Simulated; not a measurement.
Theory: DFT PBE, scalar-relativistic, plane waves, PAW. All cells share a 420 eV cutoff and Γ-centred k meshes spaced at most about 0.3 Å⁻¹ (about 0.25 or finer for metals, 2π included). No spin polarisation.

Temperature and zero-point effects are left out.

Compare these two cells of SnGe₃Te₄, each relaxed at this level.

A. Space group I4/mmm (No. 139), tetragonal, a = 6.122 Å, c = 12.228 Å. Sn has 6 Te at 3.06–3.14 Å; around Ge on a site of symmetry -4m2 lie 6 Te at 3.06 Å; Ge on a site of symmetry 4/mmm has 6 Te at 2.97–3.06 Å; around Te on a site of symmetry mmm lie 4 Ge at 3.06 Å and 2 Sn at 3.06 Å; around Te on a site of symmetry 4mm lie 5 Ge at 2.97–3.06 Å and 1 Sn at 3.14 Å.

B. Space group R3m (No. 160), trigonal, a = 8.609 Å, c = 11.201 Å. Around Sn lie 6 Te at 3.03–3.20 Å; Ge has 3 Te at 2.86–2.88 Å and 3 Te at 3.37–3.39 Å; Te on a site of symmetry m is surrounded by 2 Ge at 2.86 Å, 2 Sn at 3.03–3.20 Å and 2 Ge at 3.39 Å; Te on a site of symmetry 3m has 3 Ge at 2.88 Å and 3 Ge at 3.37 Å.

Question: Which arrangement of the elements on these sites is preferred, and by what margin?

Answer: B is lower, by 16 meV/atom. The two share one framework of sites and differ in which element sits where. A has Sn and Ge ordered on rock salt sites, space group I4/mmm (No. 139), 28.6 Å³/atom and no gap on its mesh; B has Sn and Ge ordered on rock salt sites, space group R3m (No. 160), 30.0 Å³/atom and a gap of 0.14 eV. Counting Te atoms around Ge and Sn (those within 1.25 times the shortest such distance or 1.15 times the sum of covalent radii; a plus sign parts nearer from farther groups; the shortest distance is added where it is long for a bond; a slash parts the counts of unlike sites), A has Sn 6, Ge 6/6 from 3.1 Å and B has Sn 6, Ge 3+3. The lower one is the more open, so pressure narrows the difference. Both come from invented guesses.

For metals, differences of a few meV/atom aren't resolved. Spin–orbit coupling, which can matter for Te, is left out. Kohn–Sham gaps at this level usually fall short of measured ones. The missing spin–orbit coupling can work the other way here. Cells relaxed within their symmetry can be saddle points.
